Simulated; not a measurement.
Level of theory: DFT PBE, scalar-relativistic, plane waves, PAW. Cutoff 420 eV, Γ-centred meshes of about 0.25 Å⁻¹ or finer for metals and 0.3 Å⁻¹ for insulators (2π included), Gaussian smearing. No spin polarisation.

These relaxed cells of Be3ZnSe4 all derive from the zinc-blende structure, more or less distorted, and differ in how Be and Zn are arranged on its sites.

Cell 1.

```cif
data_structure
_symmetry_space_group_name_H-M 'Amm2'
_symmetry_Int_Tables_number 38
_cell_length_a 3.7552
_cell_length_b 7.5281
_cell_length_c 10.6758
_cell_angle_alpha 90.000
_cell_angle_beta 90.000
_cell_angle_gamma 90.000
_cell_volume 301.80
loop_
_atom_site_label
_atom_site_type_symbol
_atom_site_symmetry_multiplicity
_atom_site_Wyckoff_symbol
_atom_site_fract_x
_atom_site_fract_y
_atom_site_fract_z
_atom_site_occupancy
Be1 Be 4 d 0.00000 0.25072 0.12525 1
Be2 Be 2 b 0.50000 0.50000 0.37473 1
Zn1 Zn 2 b 0.50000 0.50000 0.87340 1
Se1 Se 2 a 0.00000 0.50000 0.50006 1
Se2 Se 4 e 0.50000 0.73702 0.24362 1
Se3 Se 2 a 0.00000 0.50000 0.01409 1
```

Cell 2.

```cif
data_structure
_symmetry_space_group_name_H-M 'I-42m'
_symmetry_Int_Tables_number 121
_cell_length_a 5.3211
_cell_length_b 5.3211
_cell_length_c 10.5995
_cell_angle_alpha 90.000
_cell_angle_beta 90.000
_cell_angle_gamma 90.000
_cell_volume 300.12
loop_
_atom_site_label
_atom_site_type_symbol
_atom_site_symmetry_multiplicity
_atom_site_Wyckoff_symbol
_atom_site_fract_x
_atom_site_fract_y
_atom_site_fract_z
_atom_site_occupancy
Be1 Be 2 b 0.50000 0.50000 0.00000 1
Be2 Be 4 d 0.00000 0.50000 0.25000 1
Zn1 Zn 2 a 0.00000 0.00000 0.00000 1
Se1 Se 8 i 0.76655 0.76655 0.36844 1
```

Cell 3.

```cif
data_structure
_symmetry_space_group_name_H-M 'P-4m2'
_symmetry_Int_Tables_number 115
_cell_length_a 3.7465
_cell_length_b 3.7465
_cell_length_c 10.7155
_cell_angle_alpha 90.000
_cell_angle_beta 90.000
_cell_angle_gamma 90.000
_cell_volume 150.41
loop_
_atom_site_label
_atom_site_type_symbol
_atom_site_symmetry_multiplicity
_atom_site_Wyckoff_symbol
_atom_site_fract_x
_atom_site_fract_y
_atom_site_fract_z
_atom_site_occupancy
Be1 Be 2 f 0.50000 0.50000 0.73744 1
Be2 Be 1 d 0.00000 0.00000 0.50000 1
Zn1 Zn 1 a 0.00000 0.00000 0.00000 1
Se1 Se 2 g 0.00000 0.50000 0.85427 1
Se2 Se 2 g 0.50000 0.00000 0.61856 1
```

Question: Which ordering is lowest in energy, and how far above it lie the others?

Answer: Cell 2 (I-42m) is lowest; cell 3 (P-4m2) lies 6 meV/atom higher and cell 1 (Amm2) lies 17 meV/atom higher. Cell 2, 18.8 Å³/atom, gap 2.74 eV on its mesh: Be on a site of symmetry -42m is surrounded by 4 Se at 2.24 Å; Be on a site of symmetry -4 is surrounded by 4 Se at 2.27 Å; Zn is surrounded by 4 Se at 2.44 Å; Se is surrounded by 3 Be at 2.24–2.27 Å and 1 Zn at 2.44 Å. Cell 3, 18.8 Å³/atom, gap 2.60 eV on its mesh: Be on a site of symmetry 2mm is surrounded by 4 Se at 2.25–2.27 Å; Be on a site of symmetry -4m2 is surrounded by 4 Se at 2.26 Å; Zn is surrounded by 4 Se at 2.44 Å; Se on its first site is surrounded by 2 Be at 2.25 Å and 2 Zn at 2.44 Å; 1 more site not described. Cell 1, 18.9 Å³/atom, gap 2.47 eV on its mesh: around Be on a site of symmetry m lie 4 Se at 2.22–2.31 Å; around Be on a site of symmetry mm2 lie 4 Se at 2.27–2.31 Å; around Zn lie 4 Se at 2.40–2.42 Å; around Se on a site of symmetry mm2 lie 4 Be at 2.31 Å; 2 more sites not described.

Kohn–Sham gaps at this level usually fall short of measured ones. With atoms moved at random, cell 2 came back. Cell 1 and cell 3 had no clear such test and can be saddle points. Other orderings may lie lower. Some structure types and database cells were kept out of the candidates from the start, so a known form may be missing.

Run times: 3 of the runs behind this (PBE cell relaxation; inputs of 8 atoms) took 26 to 49 s of wall time each, on one thread of Intel Xeon 6975P-C (Granite Rapids). Launch command: `dft run input.yaml --threads 1 --pin off --max-ram 2560MiB --backend cpu --events-out ev --progress --plain --runs-dir out`. The hosts were shared, so the times are rough. The program was a development build.
